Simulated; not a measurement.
Computed with an electronic-structure code, DFT PBE, scalar-relativistic, plane waves, PAW. Each cell gets a short relaxation within its symmetry: 420 eV, a coarse mesh through Γ, smearing of 0.2 eV, at most 16 steps to 0.08 eV/Å and 0.8 GPa. No spin polarisation. Energies are free energies per atom, good to about 0.1 eV/atom between metallic cells, end volumes are rough, and groups of ends are read at 0.1 Å.

Two unrelaxed guesses for TaBi2O2:

A.

```xyz
10
Lattice="5.0187 0.0000 0.0000 0.0000 5.0187 0.0000 0.0000 0.0000 9.3929" Properties=species:S:1:pos:R:3 pbc="T T T"
Ta    0.0000    0.0000    4.6964
Ta    2.5093    2.5093    0.0000
Bi    0.0000    0.0000    1.6923
Bi    2.5093    2.5093    6.3887
Bi    2.5093    2.5093    3.0041
Bi    0.0000    0.0000    7.7006
O     3.7933    1.2254    0.0000
O     1.2254    3.7933    0.0000
O     1.2840    1.2840    4.6964
O     3.7347    3.7347    4.6964
```

B.

```xyz
5
Lattice="3.6758 0.0000 0.0000 -1.8379 3.1834 0.0000 0.0000 0.0000 8.9753" Properties=species:S:1:pos:R:3 pbc="T T T"
Ta    0.0000    0.0000    4.4876
Bi    0.0000    2.1222    7.5788
Bi    1.8379    1.0611    1.3965
O     0.0000    2.1222    3.0995
O     1.8379    1.0611    5.8757
```

Task: Which is lower as given, and which after relaxing?

Result: As given, A is lower by 0.21 eV/atom. Relaxed, B is lower by 0.68 eV/atom, so the order turns round. A goes from P4_2/mnm at 23.7 Å³/atom to P4_2/mnm at 22.7 Å³/atom and gains 0.09 eV/atom. B goes from P-3m1 at 21.0 Å³/atom to P-3m1 at 20.7 Å³/atom and gains 0.97 eV/atom. The closest pair in A goes from Ta–O at 1.82 Å to Ta–O at 1.88 Å. The closest pair in B goes from Ta–O at 2.54 Å to Ta–O at 2.10 Å. At the end: counting O atoms around Bi and Ta (those within 1.25 times the shortest such distance or 1.15 times the sum of covalent radii; the shortest distance is added where it is long for a bond), A has Ta 2, Bi 2 and B has Ta 6, Bi 3 from 3.7 Å.

Weakly bound directions are ill-defined at this level, which has no dispersion term (P-3m1), and this can change margins and order among such cells. These runs have no spin–orbit coupling, which can matter for Bi and Ta.

Run times: of two of the runs behind this (PBE cell relaxation; inputs of 5 to 10 atoms), the shorter took 52 s of wall time and the longer 97 s, on one thread of Intel Xeon at 2.5 GHz (Skylake/Cascade Lake). Launch command: `dft run input.yaml --threads 1 --pin off --max-ram 2560MiB --backend cpu --events-out ev --progress --plain --runs-dir out`. The hosts were shared, and the program was a development build.
